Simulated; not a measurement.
# What moves the spin moment of the cell of MnSi?

```
CELL_PARAMETERS angstrom
0.00000 2.42250 2.42250
2.42250 0.00000 2.42250
2.42250 2.42250 0.00000
ATOMIC_POSITIONS crystal
Mn 0.00000 0.00000 0.00000
Si 0.50000 0.50000 0.50000
```

Atom numbers follow the list: Mn1, Si2.

The conventional cell has a = 4.845 Å, b = 4.845 Å, c = 4.845 Å, α = 90.00°, β = 90.00°, γ = 90.00°. Mn (atom 1) is surrounded by 6 Si at 2.42 Å. Si (atom 2) is surrounded by 6 Mn at 2.42 Å.

The structure comes from a relaxation in the same program, started in the rocksalt type, and has space group Fm-3m. Whether it is a known phase or the ground state wasn't checked.

The magnetic state is the one reached from the start moments; no search over orders was made, so it needn't be the ground state.

Theory: DFT, PBE, all-electron LAPW, scalar-relativistic.

Settings: a Γ-centred 15×15×15 k mesh, Fermi–Dirac smearing of 0.05 eV, basis error target 1 meV/atom, spin-polarised from start moments Mn1 4 μB.

In this reference run the spin moment of the cell is 2.48 μB. Each change below is made alone, on the same k mesh, with fractional coordinates held unless an atom is moved; x, y and z are the Cartesian axes. Moments of metals move by some hundredths of a μB with the k mesh.

Problem. Order the changes by the shift of the spin moment of the cell, most negative first.
A. x and y strained by -2 %, z held
B. volume scaled by 1.02
C. volume scaled by 1.04
D. functional r2scan
E. functional pbesol

Solution. A (-0.12 μB), E (-0.03 μB), B (+0.07 μB), C (+0.15 μB), D (+0.45 μB).

Cost: 6 timed runs behind this (inputs of 2 atoms) took 34 s to 2.1 min of wall time each (median 53 s), on one thread (processor not recorded). Launch command of the longest: `dft run input.yaml --threads 1 --pin off --max-ram 3072MiB --backend cpu --events-out ev --progress --plain --runs-dir out`. The program was a development build.
